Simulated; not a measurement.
Theory: DFT PBE, scalar-relativistic, plane waves, PAW. All cells share a 420 eV cutoff and Γ-centred k meshes spaced at most about 0.3 Å⁻¹ (about 0.25 or finer for metals, 2π included). Spin is collinear in cells that carry moments; the others ran without spin or lost their moments.

Each guess is relaxed in cell and atoms at zero pressure, on a coarse mesh first where it starts far from rest and then on a converged one. The steps can't lower the symmetry of the start, but it can rise. Energies are static (0 K, no zero-point motion).

Two unrelaxed guesses for Zr2Br:

A.

```
CELL_PARAMETERS angstrom
4.70636 0.00000 0.00000
-2.35318 4.07582 0.00000
0.00000 0.00000 3.15905
ATOMIC_POSITIONS crystal
Zr 0.33333 0.66667 0.50000
Zr 0.66667 0.33333 0.50000
Br 0.00000 0.00000 0.00000
```

B.

```
CELL_PARAMETERS angstrom
1.55327 -2.69023 0.00000
1.55327 2.69023 0.00000
0.00000 0.00000 7.28546
ATOMIC_POSITIONS crystal
Zr 0.00000 0.50000 0.34000
Zr 0.50000 0.00000 0.66000
Br 0.00000 0.00000 0.00000
```

Problem. Which guess leads to the lower structure, and by how much?

Solution. B ends lower, by 0.97 eV/atom. A: P6/mmm at 20.2 Å³/atom → P6/mmm at 23.5 Å³/atom; B: C222 at 20.3 Å³/atom → P-4m2 at 24.8 Å³/atom. Counting Br atoms around Zr (those within 1.25 times the shortest such distance or 1.15 times the sum of covalent radii), the end of A has Zr 6 and the end of B has Zr 2. End of A. Conventional cell: a = 5.097 Å, c = 3.129 Å. Around Zr lie 3 Zr at 2.94 Å, 2 Zr at 3.13 Å and 6 Br at 3.33 Å; around Br lie 2 Br at 3.13 Å and 12 Zr at 3.33 Å. End of B. Conventional cell: a = 3.318 Å, c = 6.753 Å. Around Zr lie 2 Br at 2.89 Å, 4 Zr at 3.09 Å and 4 Zr at 3.32 Å; around Br lie 4 Zr at 2.89 Å and 4 Br at 3.32 Å.

Ends held by symmetry can be saddle points. In P-4m2 an odd number of electrons in the primitive cell allows no gap without spin; a larger cell or a magnetic state could open one. A magnetic state wasn't ruled out in cells without spin, among them P-4m2. The magnetic state reached may not be the lowest. Some candidate types were left out of the draw beforehand, so a known form may be missing.
